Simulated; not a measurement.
5 guesses for CaIr2 and where they end

All numbers below come from DFT PBE, scalar-relativistic, plane waves, PAW. All cells share a 420 eV cutoff and Γ-centred k meshes spaced at most about 0.3 Å⁻¹ (about 0.25 or finer for metals, 2π included). No spin polarisation in the final relaxations.

Each guess was relaxed in cell and atoms at zero pressure, within the symmetry of its start. All energies are static (0 K, no zero-point motion). Coordination counts all near atoms (those within 1.25 times the shortest distance at each site; a plus sign parts nearer from farther groups).

| guess | made from | start group | V start (Å³/atom) | end group | V end (Å³/atom) | coordination at the end | gap on mesh (eV) | E over the lowest end (meV/atom) |
| --- | --- | --- | --- | --- | --- | --- | --- | --- |
| 1 | MnO2 type | R-3m | 18.3 | R-3m | 24.4 | Ca 2+6, Ir 3+1 | 0 | 266 |
| 2 | random cell | P4/mmm | 16.7 | P4/mmm | 18.1 | Ca 4+8, Ir 1+4+4 | 0 | 677 |
| 3 | random cell | P4/mmm | 20.8 | ? | ? | ? | ? | ? |
| 4 | CrB2 type | P6/mmm | 15.1 | P6/mmm (AlB2) | 22.2 | Ca 12, Ir 3 | 0 | 0 |
| 5 | TiS2 type | C2/m | 23.3 | P-3m1 | 17.1 | Ca 12, Ir 12 | 0 | 506 |

Guess 3 as it starts:

```cif
data_structure
_symmetry_space_group_name_H-M 'P4/mmm'
_symmetry_Int_Tables_number 123
_cell_length_a 4.1248
_cell_length_b 4.1248
_cell_length_c 3.6695
_cell_angle_alpha 90.000
_cell_angle_beta 90.000
_cell_angle_gamma 90.000
_cell_volume 62.43
loop_
_atom_site_label
_atom_site_type_symbol
_atom_site_symmetry_multiplicity
_atom_site_Wyckoff_symbol
_atom_site_fract_x
_atom_site_fract_y
_atom_site_fract_z
_atom_site_occupancy
Ca1 Ca 1 c 0.50000 0.50000 0.00000 1
Ir1 Ir 2 e 0.00000 0.50000 0.50000 1
```

Q: Fill in the missing row: what does this guess relax into, and where does it rank?

A: It ends in space group P4/mmm (No. 123), with a = 3.627 Å, c = 4.916 Å, 21.6 Å³/atom and no gap. It lies 231 meV/atom over the lowest end, above guess 4 and below guess 1. Counting all near atoms, this end has Ca 8+4, Ir 4+4 and the lowest (guess 4) has Ca 12, Ir 3.

```xyz
3
Lattice="3.6265 0.0000 0.0000 0.0000 3.6265 0.0000 0.0000 0.0000 4.9159" Properties=species:S:1:pos:R:3 pbc="T T T"
Ca    1.8133    1.8133    0.0000
Ir    0.0000    1.8133    2.4580
Ir    1.8133    0.0000    2.4580
```

Formation energies are uncorrected and refer to the elements' standard structures at the same level.

Q: Is the lowest end bound against the elements?

A: Yes: its formation energy is −0.14 eV/atom. A negative formation energy is needed for stability but isn't enough: competing phases decide.

These runs have no spin–orbit coupling, which can matter for Ir. A magnetic state wasn't ruled out in cells without spin, among them P4/mmm at 18.1 Å³/atom. Cells relaxed within their symmetry can be saddle points. A lower structure may well exist outside this small set. Some structure types and database cells were kept out of the candidates from the start, so a known form may be missing.

Run times: 5 of the runs behind this (PBE cell relaxation; inputs of 3 atoms) took 38 s to 4 min of wall time each (median 69 s), on one thread of Arm Neoverse V2. Launch command: `dft run input.yaml --threads 1 --pin off --max-ram 2560MiB --backend cpu --events-out ev --progress --plain --runs-dir out`. The hosts were shared, and the program was a development build.
